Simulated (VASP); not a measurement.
# MoS2 in VASP: single point with r2SCAN+rVV10

Aim: the single point of MoS2 with r2SCAN+rVV10.

Program: VASP 6.6.1. These are calculated values, not measurements. Logs are shortened: lines on timing, memory, paths and dates and some standing lists are left out, and cuts for length are marked.

**1. The slab as given**

The cell holds a slab with vacuum, 3 atoms: a = 3.172 Å, b = 3.172 Å, c = 30.317 Å, α = 90.00°, β = 90.00°, γ = 120.00°.

The cell was built by a generator and needn't be a form met in nature.

**2. Single point, r2SCAN+rVV10**

Input file POSCAR:

```
MoS2
1.0
    3.1722934733      0.0000000000      0.0000000000
   -1.5861467366      2.7472867361      0.0000000000
    0.0000000000      0.0000000000     30.3169170444
S Mo
2 1
Direct
    0.3333333333      0.6666666667      0.6700316045
    0.3333333333      0.6666666667      0.7733361246
    0.6666666667      0.3333333333      0.7220192828
```

Input file INCAR.step1:

```
SYSTEM = MoS2
PREC = Accurate
ENCUT = 520
ISMEAR = 0
SIGMA = 0.04
LREAL = .False.
LASPH = .True.
NELM = 100
LDIPOL = .True.
IDIPOL = 3
DIPOL = 0.5 0.5 0.722
NBANDS = 20
GGA = PE
ALGO = Normal
EDIFF = 1E-4
LWAVE = .True.
LCHARG = .False.
```

Input file INCAR.step2:

```
SYSTEM = MoS2
PREC = Accurate
ENCUT = 520
EDIFF = 1E-6
ISMEAR = 0
SIGMA = 0.04
LREAL = .False.
LASPH = .True.
NELM = 100
ALGO = Normal
ISIF = 2
LWAVE = .False.
LCHARG = .False.
LDIPOL = .True.
IDIPOL = 3
DIPOL = 0.5 0.5 0.722
METAGGA = R2SCAN
LMIXTAU = .True.
LUSE_VDW = .True.
IVDW_NL = 2
BPARAM = 11.95
CPARAM = 0.0093
NBANDS = 20
ISTART = 1
```

Input file KPOINTS:

```
Automatic mesh
0
Gamma
  15 15 1
  0 0 0
```

Potentials or basis: VASP PAW PBE potentials, release 64 (S, Mo_sv).

The run is started by

```sh
cat potpaw_PBE.64/S/POTCAR potpaw_PBE.64/Mo_sv/POTCAR > POTCAR
cp INCAR.step1 INCAR
mpirun -np 1 vasp_std > vasp.out
cp INCAR.step2 INCAR
mpirun -np 1 vasp_std > vasp.out
```

OUTCAR:

```text
SYSTEM = MoS2
   PREC = Accurate
   ENCUT = 520
   EDIFF = 1E-6
   ISMEAR = 0
   LREAL = .False.
   LASPH = .True.
   NELM = 100
   ISIF = 2
   METAGGA = R2SCAN
   IVDW_NL = 2
   BPARAM = 11.95
   ISTART = 1

 ion  position               nearest neighbor table
   1  0.333  0.667  0.670-   3 2.42   3 2.42   3 2.42
   2  0.333  0.667  0.773-   3 2.40   3 2.40   3 2.40
   3  0.667  0.333  0.722-   2 2.40   2 2.40   2 2.40   1 2.42   1 2.42   1 2.42

  LATTYP: Found a hexagonal cell.
 ALAT       =     3.1722934733
 C/A-ratio  =     9.5567819622

  Lattice vectors:

 A1 = (   3.1722934733,   0.0000000000,   0.0000000000)
 A2 = (  -1.5861467366,   2.7472867361,   0.0000000000)
 A3 = (   0.0000000000,   0.0000000000,  30.3169170444)

Analysis of symmetry for initial positions (statically):
=====================================================================
 Subroutine PRICEL returns:
 Original cell was already a primitive cell.

 Routine SETGRP: Setting up the symmetry group for a
 hexagonal supercell.

 Subroutine GETGRP returns: Found  6 space group operations
 (whereof  6 operations were pure point group operations)
 out of a pool of 24 trial point group operations.

The static configuration has the point symmetry C_3v.

Analysis of symmetry for dynamics (positions and initial velocities):
=====================================================================
 Subroutine PRICEL returns:
 Original cell was already a primitive cell.

 Routine SETGRP: Setting up the symmetry group for a
 hexagonal supercell.

 Subroutine GETGRP returns: Found  6 space group operations
 (whereof  6 operations were pure point group operations)
 out of a pool of 24 trial point group operations.

The dynamic configuration has the point symmetry C_3v.

 Subroutine INISYM returns: Found  6 space group operations
 (whereof  6 operations are pure point group operations),
 and found     1 'primitive' translations

----------------------------------------------------------------------------------------

                                     Primitive cell

  volume of cell :     264.2180

  direct lattice vectors                    reciprocal lattice vectors
     3.172293473  0.000000000  0.000000000     0.315229347  0.181997748  0.000000000
    -1.586146737  2.747286736  0.000000000     0.000000000  0.363995497  0.000000000
     0.000000000  0.000000000 30.316917044     0.000000000  0.000000000  0.032984884

  length of vectors
     3.172293473  3.172293473 30.316917044     0.363995497  0.363995497  0.032984884

  position of ions in fractional coordinates (direct lattice)
     0.333333333  0.666666667  0.670031604
     0.333333333  0.666666667  0.773336125
     0.666666667  0.333333333  0.722019283

  ion indices of the primitive-cell ions
   primitive index   ion index
                 1           1
                 2           2
                 3           3

----------------------------------------------------------------------------------------

 KPOINTS: Automatic mesh

Automatic generation of k-mesh.
 Grid dimensions read from file:
 generate k-points for:   15   15    1

 Generating k-lattice:

  Cartesian coordinates                     Fractional coordinates (reciprocal lattice)
     0.021015290  0.012133183  0.000000000     0.066666667  0.000000000  0.000000000
     0.000000000  0.024266366  0.000000000     0.000000000  0.066666667  0.000000000
     0.000000000  0.000000000  0.032984884     0.000000000  0.000000000  1.000000000

  Length of vectors
     0.024266366  0.024266366  0.032984884

  Shift w.r.t. Gamma in fractional coordinates (k-lattice)
     0.000000000  0.000000000  0.000000000

 Subroutine IBZKPT returns following result:
 ===========================================

 Found     27 irreducible k-points:

 Following reciprocal coordinates:
            Coordinates               Weight
  0.000000  0.000000  0.000000      1.000000
  0.066667  0.000000  0.000000      6.000000
  0.133333  0.000000  0.000000      6.000000
  0.200000  0.000000  0.000000      6.000000
  0.266667  0.000000  0.000000      6.000000
  0.333333 -0.000000  0.000000      6.000000
[... 16 lines left out ...]
  0.333333  0.200000  0.000000     12.000000
  0.400000  0.200000  0.000000      6.000000
 [... further k-points ...]
   k-points           NKPTS =     27   k-points in BZ     NKDIM =     27   number of bands    NBANDS=     20
   number of dos      NEDOS =    301   number of ions     NIONS =      3
   total plane-waves  NPLWV = 138240
   dimension x,y,z NGX =    24 NGY =   24 NGZ =  240
   dimension x,y,z NGXF=    48 NGYF=   48 NGZF=  480
   ions per type =               2   1
   NGX,Y,Z   is equivalent  to a cutoff of  12.58, 12.58, 13.16 a.u.
   NGXF,Y,Z  is equivalent  to a cutoff of  25.15, 25.15, 26.32 a.u.
 SYSTEM =  MoS2
   PREC   = accura    normal or accurate (medium, high low for compatibility)
   ISTART =      1    job   : 0-new  1-cont  2-samecut
   ICHARG =      0    charge: 1-file 2-atom 10-const
   ISPIN  =      1    spin polarized calculation?
   LNONCOLLINEAR =      F non collinear calculations
   LSORBIT =      F    spin-orbit coupling
   LASPH  =      T    aspherical Exc in radial PAW
   ENCUT  =  520.0 eV  38.22 Ry    6.18 a.u.   5.90  5.90 56.37*2*pi/ulx,y,z
   NELM   =    100;   NELMIN=  2; NELMDL=  0     # of ELM steps
   EDIFF  = 0.1E-05   stopping-criterion for ELM
   LREAL  =      F    real-space projection
   EDIFFG = 0.1E-04   stopping-criterion for IOM
   NSW    =      0    number of steps for IOM
   IBRION =     -1    ionic relax: 0-MD 1-quasi-New 2-CG
   NFREE  =      0    steps in history (QN), initial steepest desc. (CG)
   ISIF   =      2    stress and relaxation
   ISYM   =      2    0-nonsym 1-usesym 2-fastsym
   POTIM  = 0.5000    time-step for ionic-motion
   TEBEG  =    0.0;   TEEND  =   0.0 temperature during run
   PSTRESS=    0.0 pullay stress
   NELECT =      26.0000    total number of electrons
   NUPDOWN=      -1.0000    fix difference up-down
   EMIN   =  10.00;   EMAX   =-10.00  energy-range for DOS
   EFERMI =   0.00;   METHOD = LEGACY
   ISMEAR =     0;   SIGMA  =   0.04  broadening in eV -4-tet -1-fermi 0-gaus
   EFERMI_NEDOS =   21; number of points for ismear=-14 and -15
   IALGO  =     38    algorithm
   IMIX   =      4    mixing-type and parameters
     AMIX     =   0.40;   BMIX     =  1.00
     AMIX_MAG =   1.60;   BMIX_MAG =  1.00
  volume/ion in A,a.u.               =      88.07       594.34
  Fermi-wavevector in a.u.,A,eV,Ry     =   0.755809  1.428271  7.772282  0.571247
  Thomas-Fermi vector in A             =   1.853787
   LORBIT       =      0    0 simple, 1 ext, 2 COOP (PROOUT), +10 PAW based schemes
   METAGGA = R2SCAN    functional components
   LHFCALC =     F    Hartree Fock is set to
   AEXX    =    0.0000 exact exchange contribution
   IVDW_NL    =     2    kernel type
   BPARAM     =11.9500
   IVDW    =     0    specifies the selected vdW correction
   LEPSILON=     F    determine dielectric tensor
   LRPA    =     F    only Hartree local field effects (RPA)
 non-spin polarized calculation
 Gauss-broadening in eV      SIGMA  =   0.04
  energy-cutoff  :      520.00
  volume of cell :      264.22
 maximum number of plane-waves:      7152
 NGX is ok and might be reduce to    24
   NGX = 11   NGY = 11   NGZ =113

 number of electron      25.9999999 magnetization

 dipolmoment           0.000000      0.000000      0.000555 electrons x Angstroem

 Free energy of the ion-electron system (eV)
  ---------------------------------------------------
  ext. energy  EPLUGINS =         0.00000000
  ---------------------------------------------------
  free energy    TOTEN  =       -44.34746644 eV

  energy without entropy =      -44.34746644  energy(sigma->0) =      -44.34746644

 E-fermi :  -3.2533     XC(G=0):  -2.5718

 val. band max:       -3.5541733692   @ k =   0.3333   0.3333   0.0000
 cond. band min:      -1.7207873035   @ k =   0.3333   0.3333   0.0000
 fundamental gap:      1.8333860657
 Fermi energy:        -3.2532608670

 k-point     1 :       0.0000    0.0000    0.0000
  band No.  band energies     occupation
      1     -66.3355      2.00000
      2     -39.7539      2.00000
      3     -39.5281      2.00000
      4     -39.5281      2.00000
      5     -18.3236      2.00000
      6     -16.9594      2.00000
[... 12 lines left out ...]
     19       2.5281      0.00000
     20       2.7858      0.00000

 k-point     2 :       0.0667    0.0000    0.0000
  band No.  band energies     occupation
      1     -66.3337      2.00000
      2     -39.7502      2.00000
      3     -39.5464      2.00000
      4     -39.5323      2.00000
      5     -18.2540      2.00000
      6     -16.9312      2.00000
[... 12 lines left out ...]
     19       2.6165      0.00000
     20       2.8822      0.00000

 k-point     3 :       0.1333    0.0000    0.0000
  band No.  band energies     occupation
      1     -66.3284      2.00000
      2     -39.7399      2.00000
      3     -39.5978      2.00000
      4     -39.5439      2.00000
      5     -18.0521      2.00000
      6     -16.8494      2.00000
[... 12 lines left out ...]
     19       2.8786      0.00000
     20       3.1535      0.00000

 k-point     4 :       0.2000    0.0000    0.0000
  band No.  band energies     occupation
      1     -66.3206      2.00000
      2     -39.7246      2.00000
      3     -39.6728      2.00000
      4     -39.5611      2.00000
      5     -17.7391      2.00000
      6     -16.7230      2.00000
[... 12 lines left out ...]
     19       3.3054      0.00000
     20       3.5893      0.00000

 k-point     5 :       0.2667    0.0000    0.0000
  band No.  band energies     occupation
      1     -66.3117      2.00000
      2     -39.7579      2.00000
      3     -39.7070      2.00000
      4     -39.5807      2.00000
      5     -17.3511      2.00000
      6     -16.5680      2.00000
[... 12 lines left out ...]
     19       3.8731      0.00000
     20       4.1892      0.00000

 k-point     6 :       0.3333   -0.0000    0.0000
  band No.  band energies     occupation
      1     -66.3031      2.00000
      2     -39.8383      2.00000
      3     -39.6901      2.00000
      4     -39.5994      2.00000
      5     -16.9425      2.00000
      6     -16.4079      2.00000
[... 12 lines left out ...]
     19       4.4789      0.00000
     20       4.8670      0.00000

 k-point     7 :       0.4000    0.0000    0.0000
  band No.  band energies     occupation
      1     -66.2964      2.00000
      2     -39.9005      2.00000
      3     -39.6769      2.00000
      4     -39.6139      2.00000
      5     -16.5886      2.00000
      6     -16.2729      2.00000
[... 12 lines left out ...]
     19       4.7667      0.00000
     20       4.9241      0.00000
[... 277 lines left out ...]
 k-point    20 :       0.4000    0.1333    0.0000
  band No.  band energies     occupation
      1     -66.2910      2.00000
      2     -39.9134      2.00000
      3     -39.6662      2.00000
      4     -39.6644      2.00000
      5     -16.2911      2.00000
      6     -16.1409      2.00000
[... 12 lines left out ...]
     19       5.8627      0.00000
     20       5.9504      0.00000

 k-point    21 :       0.2000    0.2000    0.0000
  band No.  band energies     occupation
      1     -66.3010      2.00000
      2     -39.8210      2.00000
      3     -39.6860      2.00000
      4     -39.6418      2.00000
      5     -16.8452      2.00000
      6     -16.3587      2.00000
[... 12 lines left out ...]
     19       4.7449      0.00000
     20       5.1446      0.00000

 k-point    22 :       0.2667    0.2000    0.0000
  band No.  band energies     occupation
      1     -66.2947      2.00000
      2     -39.8592      2.00000
      3     -39.6766      2.00000
      4     -39.6736      2.00000
      5     -16.5125      2.00000
      6     -16.2207      2.00000
[... 12 lines left out ...]
     19       5.3536      0.00000
     20       5.4096      0.00000

 k-point    23 :       0.3333    0.2000    0.0000
  band No.  band energies     occupation
      1     -66.2904      2.00000
      2     -39.8832      2.00000
      3     -39.7020      2.00000
      4     -39.6651      2.00000
      5     -16.2705      2.00000
      6     -16.1182      2.00000
[... 12 lines left out ...]
     19       5.6642      0.00000
     20       5.9966      0.00000

 k-point    24 :       0.4000    0.2000    0.0000
  band No.  band energies     occupation
      1     -66.2889      2.00000
      2     -39.8914      2.00000
      3     -39.7113      2.00000
      4     -39.6621      2.00000
      5     -16.1822      2.00000
      6     -16.0789      2.00000
[... 12 lines left out ...]
     19       5.7512      0.00000
     20       6.3199      0.00000

 [... further k-points ...]

------------------------ aborting loop because EDIFF is reached ----------------------------------------

 vacuum level on the upper side and lower side of the slab       (xc-potential included)         0.001         0.059

  FORCE on cell =-STRESS in cart. coord.  units (eV):
  Direction    XX          YY          ZZ          XY          YZ          ZX
  --------------------------------------------------------------------------------------
  -------------------------------------------------------------------------------------
  Total       -0.1350720     -0.1350720     -0.6034106     -0.0000000     -0.0000000      0.0000000
  in kB       -0.8190561     -0.8190561     -3.6589892     -0.0000000     -0.0000000      0.0000000
  external PRESSURE =      -1.7657004 kB  Pullay stress =       0.0000000 kB

 VOLUME and BASIS-vectors are now :
 -----------------------------------------------------------------------------
  energy-cutoff  :      520.00
  volume of cell :      264.22
      direct lattice vectors                 reciprocal lattice vectors
     3.172293473  0.000000000  0.000000000     0.315229347  0.181997748  0.000000000
    -1.586146737  2.747286736  0.000000000     0.000000000  0.363995497  0.000000000
     0.000000000  0.000000000 30.316917044     0.000000000  0.000000000  0.032984884

 POSITION                                       TOTAL-FORCE (eV/Angst)
 -----------------------------------------------------------------------------------
     -0.00000      1.83152     20.31329        -0.000000     -0.000000      0.342284
     -0.00000      1.83152     23.44517         0.000000      0.000000     -0.028576
      1.58615      0.91576     21.88940         0.000000      0.000000     -0.313708
 -----------------------------------------------------------------------------------
    total drift:                               -0.000000      0.000001     -0.001324

  FREE ENERGIE OF THE ION-ELECTRON SYSTEM (eV)
  ---------------------------------------------------
  free  energy   TOTEN  =       -44.3474664401 eV

  energy  without entropy=      -44.3474664401  energy(sigma->0) =      -44.34746644

 vacuum level on the upper side and lower side of the slab         2.616         2.659
```

Run time: 15 min. Hardware: 1 thread of Intel Xeon Platinum 8488C (Sapphire Rapids), shared host; peak memory 0.94 GiB.

What came out:

- Free energy: -44.3475 eV
- Largest force: 0.342 eV/Å
- Band gap on the k mesh: 1.83 eV, direct

Forces on the atoms (eV/Å):
```
S    0.000  0.000  0.342
S    0.000  0.000 -0.029
Mo   0.000  0.000 -0.314
```

Caveat: the PAW data sets were made with another functional, which shifts forces and pressure a little. r2SCAN opens gaps a little over a GGA but as a rule still falls short of measured ones.
